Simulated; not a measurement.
Method: DFT PBE, scalar-relativistic, plane waves, PAW. All cells share a 420 eV cutoff and Γ-centred k meshes spaced about 0.3 Å⁻¹ or finer (0.25 for metals, 2π included). No spin polarisation.

All energies are static (0 K, no zero-point motion).

Two forms of InBiO₂ were relaxed alike.

A.

```yaml
crystal:
  lattice:
    - [3.37119, 0.00000, 0.00000]
    - [-1.68560, 2.91954, 0.00000]
    - [0.00000, 0.00000, 6.95277]
  atoms:
    - { symbol: In, position: [0.00000, 0.00000, 0.00631] }
    - { symbol: Bi, position: [0.33333, 0.66667, 0.49974] }
    - { symbol: O, position: [0.33333, 0.66667, 0.17885] }
    - { symbol: O, position: [0.66667, 0.33333, 0.86010] }
```

B.

```yaml
crystal:
  lattice:
    - [1.69514, 0.97869, 6.98114]
    - [-1.69514, 0.97869, 6.98114]
    - [0.00000, -1.95738, 6.98114]
  atoms:
    - { symbol: In, position: [0.50000, 0.50000, 0.50000] }
    - { symbol: Bi, position: [0.00000, 0.00000, 0.00000] }
    - { symbol: O, position: [0.88554, 0.88554, 0.88554] }
    - { symbol: O, position: [0.11446, 0.11446, 0.11446] }
```

Question: Which is lower in energy, and by how much?

Answer: B is lower, by 58 meV/atom. A has space group P3m1 (No. 156), 17.1 Å³/atom and no gap on its mesh; B has the delafossite type, space group R-3m (No. 166), 17.4 Å³/atom and no gap. Counting O atoms around Bi and In (those within 1.25 times the shortest such distance or 1.15 times the sum of covalent radii, 1.27 where that leaves under three), A has In 6, Bi 1 and B has In 6, Bi 2. In A, In has 6 O at 2.20–2.29 Å; around Bi lies 1 O at 2.23 Å; around O on its first site lie 1 Bi at 2.23 Å and 3 In at 2.29 Å; 1 more site not described. In B, around In lie 6 O at 2.24 Å; Bi has 2 O at 2.40 Å; O has 3 In at 2.24 Å and 1 Bi at 2.40 Å. Both come from trial cells of a structure search.

No dispersion correction is applied, so the spacing and binding between layers, chains or molecules are poorly described (P3m1), and this can change margins and order among such cells. These runs have no spin–orbit coupling, which can matter for Bi. With atoms moved at random, B ended within 5 meV/atom of its own energy, in a cell of lower symmetry. With atoms moved at random, A (by 58 meV/atom) fell into a lower structure.

Time and hardware: of two of the runs behind this (PBE cell relaxation; inputs of 4 atoms), the shorter took 39 s of wall time and the longer 57 s, on one thread of Intel Xeon 6975P-C (Granite Rapids). Launch command: `dft run input.yaml --threads 1 --pin off --max-ram 2560MiB --backend cpu --events-out ev --progress --plain --runs-dir out`. The hosts were shared with other jobs. The program was a development build.
